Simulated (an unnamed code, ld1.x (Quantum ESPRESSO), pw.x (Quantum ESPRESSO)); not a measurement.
From atom to crystal: TM potential for Re (Z = 75)

```
Element                 : rhenium
Generator               : ld1.x (Quantum ESPRESSO) 7.5
Type                    : norm-conserving Troullier–Martins (Kleinman–Bylander form)
Functional              : PBE
Relativity              : scalar-relativistic
Frozen core             : [Xe] 4f14
Valence charge          : 7
Reference configuration : 5d5 6s2 6p0
Partial waves           : 6p (bound, empty): rc 3.15 bohr; 5d (bound): rc 1.65 bohr; 6s (bound): rc 2.15 bohr
Local potential         : the s channel
Core correction         : none
```

Atomic tests: cutoffs needed: 35 Ry and 50 Ry (the cutoffs (Ry, on a coarse ladder) from which the occupation-weighted sum of valence levels, in a spherical-Bessel basis at the reference potential, stays within 10 and 1 mRy of its value at 400 Ry); ghost test: no extra level below or beside the all-electron valence levels (p, d, s, f tested) (spherical-Bessel basis up to 400 Ry, 20 bohr box); largest excitation error: -86 meV (all-electron minus pseudo) for 5d3 6s0 6p0, out of 7 test configurations.

Crystal test: diamond Re in pw.x 7.5, no spin, 8³ k-points, Fermi–Dirac smearing 0.01 Ry, cutoffs 60/240 Ry. The reference is all-electron LAPW (unnamed code) with the same functional, mesh and smearing; V0 and B0 come from Birch–Murnaghan fits to the pressures at five volumes. Errors are pseudo minus all-electron; Δ is the rms difference of the E(V) curves that follow from these fits, minima aligned, over ±6 % about the mean V0. Mesh and smearing are coarse, so the numbers serve the comparison and aren't converged zero-temperature values; the lattice is a test structure that the element need not adopt.

```tsv
V (Å³/atom)	P all-electron (GPa)	P pseudo (GPa)
21.456	9.93	13.52
22.020	4.57	8.00
22.585	-0.13	3.15
23.150	-4.26	-1.14
23.714	-7.88	-4.91
```

All-electron: a0 = 5.652 Å (V0 = 22.57 Å³/atom), B0 = 176.6 GPa.

Pseudopotential: mean pressure error (GPa): +3.28; a0 (Å): 5.687; a0 error (%): +0.62; B0 error (%): -4.1; Δ (meV/atom): 16.0. The largest radius (3.15 bohr) exceeds half the bond length (2.31 bohr), so the spheres overlap, which is one possible source of error among others. This is a poor potential for the solid.

Task: At the middle volume, how do free energy and pressure move when the wave cutoff is lowered (ecutrho kept at four times it)?

Result:

```
cutoff (Ry)  shift of F (meV/atom)  shift of P (GPa)
         27                 +461.2            -18.84
         36                  +23.8             -0.58
         48                  +13.0             -0.09
```

Input at the middle volume:

```
&control
  calculation='scf', prefix='x', pseudo_dir='./', outdir='./tmp', tstress=.true., disk_io='low'
/
&system
  ibrav=0, nat=2, ntyp=1, ecutwfc=60, ecutrho=240, nbnd=15,
  occupations='smearing', smearing='fd', degauss=0.01
/
&electrons
  conv_thr=1e-09, mixing_beta=0.4, electron_maxstep=70
/
ATOMIC_SPECIES
Re 1.0 Re.UPF
CELL_PARAMETERS angstrom
  0.00000000 2.82665864 2.82665864
  2.82665864 0.00000000 2.82665864
  2.82665864 2.82665864 0.00000000
ATOMIC_POSITIONS crystal
Re 0.0000 0.0000 0.0000
Re 0.2500 0.2500 0.2500
K_POINTS automatic
8 8 8 0 0 0
```

```bash
pw.x < Re.scf.in > Re.scf.out
```

Lines of the output:

```
Message from routine setup:
     using ibrav=0 with symmetry is DISCOURAGED, use correct ibrav instead
     lattice parameter (alat)  =       7.5542  a.u.
     unit-cell volume          =     304.8223 (a.u.)^3
     number of electrons       =        14.00
     number of Kohn-Sham states=           15
     kinetic-energy cutoff     =      60.0000  Ry
     charge density cutoff     =     240.0000  Ry
     scf convergence threshold =      1.0E-09
     Exchange-correlation= PBE
     number of k points=    29  Fermi-Dirac smearing, width (Ry)=  0.0100
     iteration #  1     ecut=    60.00 Ry     beta= 0.40
     total energy              =     -44.16467438 Ry
     estimated scf accuracy    <       0.06425618 Ry
     iteration #  2     ecut=    60.00 Ry     beta= 0.40
     total energy              =     -44.16074364 Ry
     estimated scf accuracy    <       0.01810836 Ry
     iteration #  3     ecut=    60.00 Ry     beta= 0.40
     total energy              =     -44.16159706 Ry
     estimated scf accuracy    <       0.00046123 Ry
     iteration #  4     ecut=    60.00 Ry     beta= 0.40
     total energy              =     -44.16167524 Ry
     estimated scf accuracy    <       0.00001237 Ry
     iteration #  5     ecut=    60.00 Ry     beta= 0.40
     total energy              =     -44.16167775 Ry
     estimated scf accuracy    <       0.00000491 Ry
     iteration #  6     ecut=    60.00 Ry     beta= 0.40
     total energy              =     -44.16167800 Ry
     estimated scf accuracy    <          6.8E-09 Ry
     iteration #  7     ecut=    60.00 Ry     beta= 0.40
     total energy              =     -44.16167800 Ry
     estimated scf accuracy    <          7.0E-09 Ry
     iteration #  8     ecut=    60.00 Ry     beta= 0.40
     the Fermi energy is     9.5808 ev
!    total energy              =     -44.16167800 Ry
     estimated scf accuracy    <          1.1E-10 Ry
     smearing contrib. (-TS)   =      -0.00597497 Ry
     The total energy is F=E-TS. E is the sum of the following terms:
     one-electron contribution =      10.24902332 Ry
     hartree contribution      =       5.03942696 Ry
     xc contribution           =     -10.02963770 Ry
     ewald contribution        =     -49.41451561 Ry
     convergence has been achieved in   8 iterations
          total   stress  (Ry/bohr**3)                   (kbar)     P=       31.45
```

The run at the middle volume (29 k-points, 8 iterations) took about 24 s on one core of a shared host (Neoverse-N1, 64 threads, 124 GiB, load 54).
